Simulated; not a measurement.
The calculation used an electronic-structure code, DFT PBE, scalar-relativistic, plane waves, PAW. Settings: cutoff 420 eV, Γ-centred meshes spaced at most about 0.3 Å⁻¹, and about 0.25 Å⁻¹ or finer for metals (2π included), Gaussian smearing. No spin polarisation.

Each guess is relaxed in cell and atoms at zero pressure, on a coarse mesh first where it starts far from rest and then on a converged one. The steps can't lower the symmetry of the start, but it can rise. Energies are static (0 K, no zero-point motion).

Two unrelaxed guesses for Te2I3:

A.

```
Te I
1.0
     5.93023    0.00000    0.00000
     0.00000    5.93023    0.00000
     0.00000    0.00000    5.93023
Te I
2 3
Cartesian
  2.9651 2.9651 2.9651
  0.0000 0.0000 0.0000
  2.9651 0.0000 0.0000
  0.0000 2.9651 0.0000
  0.0000 0.0000 2.9651
```

B.

```
Te I
1.0
     3.99105    2.30423    3.19900
    -3.99105    2.30423    3.19900
     0.00000   -4.60846    3.19900
Te I
2 3
Direct
  0.25788 0.25788 0.25788
  0.74212 0.74212 0.74212
  0.24677 0.75323 0.00000
  0.00000 0.24677 0.75323
  0.75323 0.00000 0.24677
```

Problem. Do they relax into the same structure? If not, which is lower?

Solution. No. B ends lower, by 103 meV/atom. A: Pm-3m at 41.7 Å³/atom → Pm-3m at 43.0 Å³/atom; B: R32 at 35.3 Å³/atom → R32 at 54.8 Å³/atom. Counting I atoms around Te (those within 1.25 times the shortest such distance or 1.15 times the sum of covalent radii; the shortest distance is added where it is long for a bond; a slash parts the counts of unlike sites), the end of A has Te 6/12 from 4.2 Å and the end of B has Te 3. End of A. Conventional cell: a = 5.992 Å. Around Te on its first site lie 12 I at 4.24 Å (long contacts); Te on its second site is surrounded by 6 I at 3.00 Å; I has 2 Te at 3.00 Å, 4 Te at 4.24 Å and 8 I at 4.24 Å. End of B. Conventional cell: a = 8.081 Å, c = 14.541 Å. Around Te lie 3 I at 3.02 Å; around I lie 2 Te at 3.02 Å and 2 I at 3.67 Å.

Ends held by symmetry can be saddle points. Neither end is the lowest form computed: that has space group R-3m (No. 166) and lies 254 meV/atom below the better end. Even the lowest of the cells shown lies +0.31 eV/atom against the elements. No dispersion correction is applied, so the spacing and binding between layers, chains or molecules are poorly described (R32), and this can change margins and order among such cells. These runs have no spin–orbit coupling, which can matter for I and Te. In R32, Pm-3m an odd number of electrons in the primitive cell allows no gap without spin; a larger cell or a magnetic state could open one. Some types were kept out of the candidates beforehand, so the set may lack a known form.
